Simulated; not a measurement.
These are results of an electronic-structure code, DFT PBE, scalar-relativistic, plane waves, PAW, not measurements. The screen uses 420 eV, coarse Γ-centred meshes (up to 0.6 Å⁻¹ on the start cell), Gaussian smearing of 0.2 eV, tolerances of 0.08 eV/Å and 0.8 GPa and 16 steps at most, with the symmetry of each start kept. Magnetic atoms start with parallel moments. Energies are free energies per atom, good to about 0.1 eV/atom between metallic cells, end volumes are rough, and groups of ends are read at 0.1 Å.

Two trial cells of Gd3O5, not yet relaxed:

A.

```xyz
8
Lattice="3.8500 0.0000 0.0000 0.0000 3.8500 0.0000 0.0000 0.0000 8.2000" Properties=species:S:1:pos:R:3 pbc="T T T"
Gd    0.0000    0.0000    0.0000
Gd    1.9250    1.9250    2.7470
Gd    1.9250    1.9250    5.4530
O     0.0000    1.9250    6.8470
O     1.9250    0.0000    6.8470
O     0.0000    1.9250    1.3530
O     1.9250    0.0000    1.3530
O     0.0000    0.0000    4.1000
```

B.

```xyz
8
Lattice="3.9690 0.0000 0.0000 0.0000 3.9690 0.0000 0.0000 0.0000 8.4833" Properties=species:S:1:pos:R:3 pbc="T T T"
Gd    0.0000    0.0000    4.2417
Gd    1.9845    1.9845    0.0000
Gd    1.9845    1.9845    4.2417
O     0.0000    1.9845    2.1250
O     0.0000    1.9845    6.3584
O     1.9845    0.0000    2.1250
O     1.9845    0.0000    6.3584
O     0.0000    0.0000    0.0000
```

Task: Does the order of the two change on relaxation?

Result: As given, A is lower by 1.68 eV/atom. Relaxed, A is lower by 0.56 eV/atom, so the order holds. A goes from P4/mmm at 15.2 Å³/atom to P4/mmm at 15.4 Å³/atom and gains 0.26 eV/atom. B goes from P4/mmm at 16.7 Å³/atom to P4/mmm at 13.4 Å³/atom and gains 1.38 eV/atom. The closest pair in A goes from Gd–O at 2.35 Å to Gd–O at 2.20 Å. The closest pair in B goes from Gd–O, Gd–Gd and O–O at 2.81 Å to Gd–O at 2.42 Å. At the end: counting O atoms around Gd (those within 1.25 times the shortest such distance or 1.15 times the sum of covalent radii; a slash parts the counts of unlike sites), A has Gd 4/8 and B has Gd 8/12.

The 4f shell of Gd is treated without a Hubbard U, which places its levels poorly. Other magnetic orders may lie lower.

Time and hardware: of two of the runs behind this (PBE cell relaxation; inputs of 8 atoms), the shorter took 2.1 min of wall time and the longer 3.5 min, on one thread of Intel Xeon Platinum 8259CL (Skylake/Cascade Lake). Launch command: `dft run input.yaml --threads 1 --pin off --max-ram 2560MiB --backend cpu --events-out ev --progress --plain --runs-dir out`. The hosts were shared, so the times are rough. The program was a development build.
